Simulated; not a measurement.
Consider a crystal of Ta2Ge5Mo in space group Fmmm (No. 69), with Ta on 8i; Ge on 16m and 4a; Mo on 4b.

Theory: DFT PBE, scalar-relativistic, plane waves, PAW. Cutoff 420 eV, Γ-centred mesh, Gaussian smearing, collinear spin.

Formation energies are uncorrected and refer to the elements' standard structures at the same level.

Question: Give the relaxed lattice parameters and positions.

Answer:

Space group Fmmm (No. 69). a = 4.888 Å, b = 8.621 Å, c = 14.089 Å, α = 90.00°, β = 90.00°, γ = 90.00°
```json
{"atom": "Ta", "site": "8i", "symmetry": "mm2", "x": "0.0000", "y": "0.0000", "z": "0.8197"}
{"atom": "Ge", "site": "16m", "symmetry": "m..", "x": "0.5000", "y": "0.8286", "z": "0.8432"}
{"atom": "Ge", "site": "4a", "symmetry": "mmm", "x": "0.0000", "y": "0.0000", "z": "0.0000"}
{"atom": "Mo", "site": "4b", "symmetry": "mmm", "x": "0.5000", "y": "0.0000", "z": "0.0000"}
```

Ta has 1 Ge at 2.54 Å, 8 Ge at 2.73–2.88 Å, 2 Ta at 3.14 Å and 2 Mo at 3.53 Å; around Ge on a site of symmetry m lie 1 Mo at 2.66 Å, 4 Ta at 2.73–2.88 Å and 4 Ge at 2.80–2.96 Å; around Ge on a site of symmetry mmm lie 2 Mo at 2.44 Å and 2 Ta at 2.54 Å; Mo has 2 Ge at 2.44 Å, 4 Ge at 2.66 Å and 4 Ta at 3.53 Å. Another local minimum with the same sites may exist.

Question: And its energy and gap?

Answer: The energy over the elements is +0.16 eV/atom and the gap on the 8×8×8 mesh of the 8-atom cell is 0 eV (a metal). The net moment per atom is 0.17 μB and the moment by site is Mo 0.8 μB. The separate elements lie lower, so it is unstable against them.

The last run used collinear spin and Gaussian smearing of 0.10 eV. Spin–orbit coupling, which can matter for Ta, is left out. Another magnetic order may lie lower. Symmetry constrained the relaxation, so the result can be a saddle point. Another cell of the same search, in P4/mmm, lies 244 meV/atom lower, so this cell isn't the stable form at this level. Site moments count only spheres around the atoms; the net moment includes the space between them.

Wall times with 8 atoms in the input, where recorded: PBE single point, 46 s; PBE cell relaxation (3 runs), 2.8 to 21 min each. They ran on one thread of Intel Xeon Platinum 8259CL (Skylake/Cascade Lake). Launch command: `dft run input.yaml --threads 1 --pin off --max-ram 2560MiB --backend cpu --events-out ev --progress --plain --runs-dir out`. Each time covers all that its run computed. The hosts were shared with other jobs. The program was a development build.
